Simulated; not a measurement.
Theory: DFT PBE, scalar-relativistic, plane waves, PAW. Cutoff 420 eV, Γ-centred meshes of about 0.25 Å⁻¹ or finer for metals and 0.3 Å⁻¹ for insulators (2π included), Gaussian smearing. No spin polarisation.

All energies are static (0 K, no zero-point motion).

Two forms of Al4Sn3 were relaxed alike.

A. Space group R-3m (No. 166), trigonal, a = 3.680 Å, c = 41.359 Å. Around Al on its first site lie 3 Al at 2.77 Å and 3 Sn at 2.93 Å; Al on its second site is surrounded by 6 Sn at 2.91–2.92 Å; Sn on a site of symmetry -3m has 6 Al at 2.91 Å; Sn on a site of symmetry 3m is surrounded by 6 Al at 2.92–2.93 Å.

B. Space group I-43d (No. 220), cubic, a = 8.572 Å. Around Al lie 6 Sn at 2.95–2.99 Å and 3 Al at 3.18 Å; Sn has 8 Al at 2.95–2.99 Å.

Problem. Which is lower in energy, and by how much?

Solution. B is lower, by 13 meV/atom. A has space group R-3m (No. 166), 23.1 Å³/atom and no gap on its mesh; B has space group I-43d (No. 220), 22.5 Å³/atom and no gap. Counting all near atoms (those within 1.25 times the shortest distance at each site), A has Al 6, Sn 6 and B has Al 9, Sn 8. Even the lower one lies +0.20 eV/atom against the reference forms of the elements (uncorrected), so neither is stable at this level. Both come from trial cells of a structure search, whose lowest cell (R-3m, 22.2 Å³/atom) lies 58 meV/atom below the lower of the two.

The k mesh leaves some 4 meV/atom of noise in the energy of each metallic cell. With atoms moved at random, B came back. A had no clear such test and can be a saddle point. Some candidate types were left out of the draw beforehand, so a known form may be missing.

Run times: 3 of the runs behind this (PBE cell relaxation; inputs of 7 to 14 atoms) needed 1.9 to 6.5 min of wall time each, on one thread of Arm Neoverse V2. Launch command: `dft run input.yaml --threads 1 --pin off --max-ram 2560MiB --backend cpu --events-out ev --progress --plain --runs-dir out`. The hosts were shared with other jobs. The program was a development build.
